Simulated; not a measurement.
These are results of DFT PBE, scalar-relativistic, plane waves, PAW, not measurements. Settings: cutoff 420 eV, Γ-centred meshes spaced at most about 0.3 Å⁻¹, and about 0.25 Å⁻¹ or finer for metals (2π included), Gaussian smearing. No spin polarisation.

These are static total energies at zero pressure.

Compare these two cells of Si₄F, each relaxed at this level.

1.

```
Si F
1.0
     4.89443    0.00000    0.00000
    -2.44722    4.23870    0.00000
     0.00000    0.00000    5.83380
Si F
4 1
Cartesian
  2.4472 0.0000 0.2459
  -1.2236 2.1194 0.2459
  1.2236 2.1194 0.2459
  0.0000 0.0000 5.1764
  0.0000 0.0000 3.5483
```

2.

```
Si F
1.0
    -2.10703    2.10703    4.66708
     2.10703   -2.10703    4.66708
     2.10703    2.10703   -4.66708
Si F
4 1
Cartesian
  0.0000 2.1070 2.3335
  2.1070 0.0000 2.3335
  0.0000 0.0000 3.5256
  0.0000 0.0000 5.8086
  0.0000 0.0000 0.0000
```

Problem. Which would you expect to be lower, and how large is the difference?

Solution. Cell 2 is lower, by 125 meV/atom. Cell 1 has space group P6mm (No. 183), 24.2 Å³/atom and no gap on its mesh; cell 2 has space group I4/mmm (No. 139), 16.6 Å³/atom and no gap. Counting Si atoms around F (those within 1.25 times the shortest such distance or 1.15 times the sum of covalent radii; a plus sign parts nearer from farther groups; the shortest distance is added where it is long for a bond), cell 1 has F 1 and cell 2 has F 16+2 from 3.1 Å. Cell 1 holds Si–Si nets (shortest 2.45 Å); cell 2 holds Si–Si bonds in all directions (shortest 2.28 Å). Both come from invented guesses. The lowest form computed isn't among them: it has space group Pm (No. 6), 24.0 Å³/atom and lies 117 meV/atom below the best shown.

Weakly bound directions are ill-defined at this level, which has no dispersion term (P6mm), and this can change margins and order among such cells. Cells relaxed within their symmetry can be saddle points. Some types were kept out of the candidates beforehand, so the set may lack a known form.
